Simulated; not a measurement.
input.yaml

```yaml
crystal:
  lattice:
    - [2.8844360853, 0.0, 0.0]
    - [-1.4422180426, 2.4979949254, 0.0]
    - [0.0, 0.0, 10.5582599364]
  atoms:
    - { symbol: Nb, position: [0.0, 1.0, 1.0] }
    - { symbol: Nb, position: [0.0, 1.0, 0.5] }
    - { symbol: Nb, position: [0.3333333333, 0.6666666667, 0.25] }
    - { symbol: Nb, position: [0.6666666667, 0.3333333333, 0.75] }
hamiltonian:
  xc: rpbe
  pseudopotentials:
    kind: paw
    paw:
      Nb: "pseudopotentials/Nb.paw"
basis:
  ecutwfc: 420
  fft_grid_basis: typed
kpoints:
  mp_grid: { grid: [14, 14, 4], shift: [0, 0, 0] }
magnetization:
  spin_polarized: false
scf:
  occupations: { method: fermi_dirac, width: 0.1 }
  lower_state_search: "off"
output:
  stress: true
```

and its output:

```
Engine: dft, x86_64-unknown-linux-gnu
Pseudopotentials: kind: paw
Pseudopotential: Nb, paw, valence charge 13, recommended cutoff 420 eV (normal) 
Functional definition: RPBE
  parameter kappa = 0.804
  parameter beta = 0.06672455060314922
  exchange = rpbe_x(kappa = kappa, mu = beta*pi^2/3)
  correlation = pbe_c(beta = beta)
Crystal: 4 atoms, lattice volume = 76.076 Å³
Basis set: ecut = 420 eV, 1487 PW (Γ)
Bands: 32, of which v1, the nominal top of the filled ones, is band 26 counted from 1 (25 counted from 0)
Symmetry: 24 space group operations
Space group: P63/mmc (ITA 194), of the structure as read, at distance tolerance 4.2e-5 Å
k-points: 72 of 784
Non-local potential: Nb, projectors of the file, l = 0: 3, l = 1: 2, l = 2: 2, l = 3: 1
PAW form: soft (Blöchl's): semilocal exchange-correlation on the pseudo side does not see the compensation charge
PAW frozen core: Nb, regenerated for the run's functional, and the local potential with it (the file was generated under x = pbe(κ = 0.804, μ = 0.2195149727645171), c = pbe(β = 0.06672455060314922))
PAW one-centre angular grid: Nb, 590 points (default); XC on 64 Gauss nodes
Initial density: superposition of atomic densities (neutral atoms: chi_scale 0, normalization atom), corrected by the library's trained network
Initial wavefunctions: pseudopotential atomic-orbital guess
Functional: x = rpbe, c = pbe(β = 0.06672455060314922)
SCF iter   1: F=—  HF=-18235.697139 eV  |F-HF|=—  |Δ(HF+E_count)|=         —  Δρ=4.20e-3  dr2=2.26e-2  ethr=1.77e-3  ⟨swp⟩=5.4  Hψ=19223  notcnv=0  defer=27
automatic band count: the SCF goes on with 38 bands, as 32 were too few: the levels above may hold too much charge
SCF iter   2: F=—  HF=-18235.695488 eV  |F-HF|=—  |Δ(HF+E_count)|=   1.65e-3  Δρ=2.41e-3  dr2=6.33e-3  ethr=4.34e-5  ⟨swp⟩=1.1  Hψ=3330  notcnv=0  defer=39
SCF iter   3: F=—  HF=-18235.695137 eV  |F-HF|=—  |Δ(HF+E_count)|=   3.51e-4  Δρ=3.21e-4  dr2=6.62e-5  ethr=1.22e-5  ⟨swp⟩=1.1  Hψ=2641  notcnv=0  defer=39
SCF iter   4: F=—  HF=-18235.695124 eV  |F-HF|=—  |Δ(HF+E_count)|=   1.29e-5  Δρ=6.38e-5  dr2=2.97e-6  ethr=1.27e-7  ⟨swp⟩=2.2  Hψ=3384  notcnv=0  defer=39
SCF iter   5: F=—  HF=-18235.695124 eV  |F-HF|=—  |Δ(HF+E_count)|=   2.01e-7  Δρ=1.55e-5  dr2=1.06e-7  ethr=5.71e-9  ⟨swp⟩=2.7  Hψ=4367  notcnv=0  defer=39
SCF iter   6: F=-18235.695124 eV  HF=-18235.695124 eV  |F-HF|=2.62e-9  |Δ(HF+E_count)|=   2.73e-8  Δρ=3.28e-6  dr2=8.19e-9  ethr=1.92e-10  ⟨swp⟩=3.4  Hψ=6937  notcnv=0
SCF 1 converged in 6 iterations: F = -18235.695124 eV  dr2 = 8.19e-9
SCF converged after 6 iterations
Free energy (F): -18235.695124 eV
Harris-Foulkes:  -18235.695124 eV  (|F-HF|=2.62e-9)
Internal energy: -18235.514087 eV  (E = F + TS)
E sigma→0 (E₀):  -18235.604606 eV
Entropy (-TS):   -0.181037 eV (-45.259 meV/atom)
Fermi energy:    17.089849 eV
--- Per-component energies (eV) ---
  E_band       = -322.741787
  E_kinetic    = 1575.226666
  E_local      = -2921.370335  (includes V_loc(G=0)·N_el)
  E_nonlocal   = 475.836745
  E_hartree    = 912.156944
  E_xc         = -701.627033
  E_vxc        = -849.674984  (∫ρ·V_xc dr)
  E_paw        = -12319.852019  (= ΣΔE_a)
  E_vpaw       = -427.074312  (= ΣTr[D̂ρ^β])
  E_aug_tail   = 0.000026  (compensation charges beyond the density's cutoff)
  E_ewald      = -5255.541370
  E_core_change = -0.343713  (= ΣΔE_core)
  E_smearing   = -0.181037  (= −TS)
  E_closure    = 0.000000  (closes the sum)
  Σ components = -18235.695124   (vs F -18235.695124, Δ=0.00e0)
--- Stress (GPa, compression-positive) ---
        0.093139       0.000000       0.000000
        0.000000       0.093139       0.000000
        0.000000       0.000000      -0.146453
  P = ⅓ Tr σ = 0.0133 GPa (0.133 kbar)
```

The RPBE equation of state behind this (4 atoms in its input) took 4 s of wall time on 2 threads of Intel Xeon Platinum 8488C (Sapphire Rapids). The host was shared, so the time is rough. The program was a development build.
